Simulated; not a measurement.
Ta₂C under strain — Ta-181 nuclear quadrupole resonance

Cell: a structure deposited in the COD, relaxed with PBE at fixed cell and then changed (z stretched by 1 %, ions relaxed).

```
Ta C
1.0
     3.10590    0.00000    0.00000
    -1.55295    2.68979    0.00000
     0.00000    0.00000    4.99586
Ta C
2 1
Cartesian
  0.0000 1.7932 1.2631
  1.5530 0.8966 3.7328
  0.0000 0.0000 0.0000
```

Atoms are numbered from 1 in the order listed; like atoms form one site, named after its first atom.

The numbers come from a DFT calculation (PBE, plane waves and PAW, scalar-relativistic, 420 eV cutoff, Γ-centred 17×17×10 k-points, Fermi–Dirac smearing 0.05 eV).

Ta-181: I = 7/2, Q = 3170 mb (year-2017 value). Static lattice, zero field.

(1) Predict the zero-field Ta-181 lines of each site.

Answers

(1) For I = 7/2 and η = 0 the lines are |C_Q|/14 times 1, 2 and 3; η shifts the lowest up most.

```
site  atoms  V_zz (10²¹ V/m²)  C_Q (MHz)     η  line frequencies (MHz)
  Ta   1, 2             -7.08       -542  0.00       38.7, 77.5, 116.2
```

An axis of threefold or higher order runs through Ta, so V_zz lies along it and η is zero.

The run finds no gap above 0.1 eV (a metal, or nearly one), so the gradients can move by 10 % or more with the k-mesh. Without spin–orbit coupling the gradients at and beside Ta can be off by some per cent, at some sites by more. With these PAW files V_zz is typically within 2 to 3 % of all-electron values, but misses above 10 % occur on Ta.

Timing: the run behind this (3 atoms in its input) took 46 s of wall time on one thread of Intel Xeon Platinum 8259CL (Skylake/Cascade Lake), with a peak memory of 0.62 GiB. The command was `dft run input.yaml --threads 1 --pin off --max-ram 3072MiB --backend cpu --events-out ev --progress --plain --runs-dir out`. The host was shared, so the time is rough. The program was a development build.
